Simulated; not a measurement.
NaCu: convergence with ecutrho ratio

The system is NaCu.

```
CELL_PARAMETERS angstrom
1.29781 -3.06641 0.00000
1.29781 3.06641 0.00000
0.00000 0.00000 4.55336
ATOMIC_POSITIONS crystal
Na 0.49444 0.50571 0.51185
Cu 0.49321 0.48959 0.00012
```

The cell was built by a generator and needn't be a form met in nature.

The cell isn't the ideal one: atoms moved at random, drawn with an rms of 0.05 Å.

* Program: an electronic-structure code
* Task: convergence study
* Functional: PBE
* Potentials or basis: built-in PAW
* Cutoff: 420 eV
* Density cutoff: 1680 eV
* k mesh: 8 × 8 × 4
* Occupations: methfessel-paxton, width 0.05 eV
* Spin: no spin polarisation

These are the settings of the first run; the series varies ecutrho ratio, with any setting tied to it.

Hardware: 2 threads of Arm Neoverse V2, on a shared host.

```
ecutrho ratio  energy less the tightest run, at zero smearing (meV/atom)  SCF cycles  CPU time (s)  peak memory (GiB)
            4                                                       0.00           6             6               0.36
            5                                                       0.00           6             7               0.37
            6                                                       0.00           6             7               0.38
            8                                                       0.00           6             7                0.4
           10                                                       0.00           6           7.2               0.42
           12                                                       0.00           6           7.2               0.44
```

Against the tightest run, the energy stays within 1 meV/atom from 4 on. The tightest run that finished is the yardstick and may itself not be fully converged.
